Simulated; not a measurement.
# MgZn2O3 (P3m1) at 3 levels of theory

One geometry, relaxed with PBE; plane waves with PAW potentials, scalar-relativistic. No spin polarisation. Gaps are the least over mesh and band path; pressure is positive in compression.

```yaml
crystal:
  lattice:
    - [3.26760, 0.00000, 0.00000]
    - [-1.63380, 2.82982, 0.00000]
    - [0.00000, 0.00000, 7.96447]
  atoms:
    - { symbol: Mg, position: [0.33333, 0.66667, 0.33045] }
    - { symbol: Zn, position: [0.00000, 0.00000, 0.00186] }
    - { symbol: Zn, position: [0.66667, 0.33333, 0.66660] }
    - { symbol: O, position: [0.00000, 0.00000, 0.25268] }
    - { symbol: O, position: [0.66667, 0.33333, 0.91747] }
    - { symbol: O, position: [0.33333, 0.66667, 0.58094] }
```

```tsv
level	cutoff (eV)	k mesh	gap (eV)	pressure (GPa)
PBE	420	12×12×4	1.24	0.0
r2SCAN	500	12×12×4	1.69	-5.1
PBEsol	420	12×12×4	1.13	-4.9
```

It was reached by relaxing an invented guess, and it needn't be the stable form of this composition.

Cost: 4 of the runs behind this (inputs of 6 atoms) needed 2.3 to 4.3 min of wall time each, on one thread of AMD EPYC (Zen 3). The hosts were shared, so the times are rough. The program was a development build.
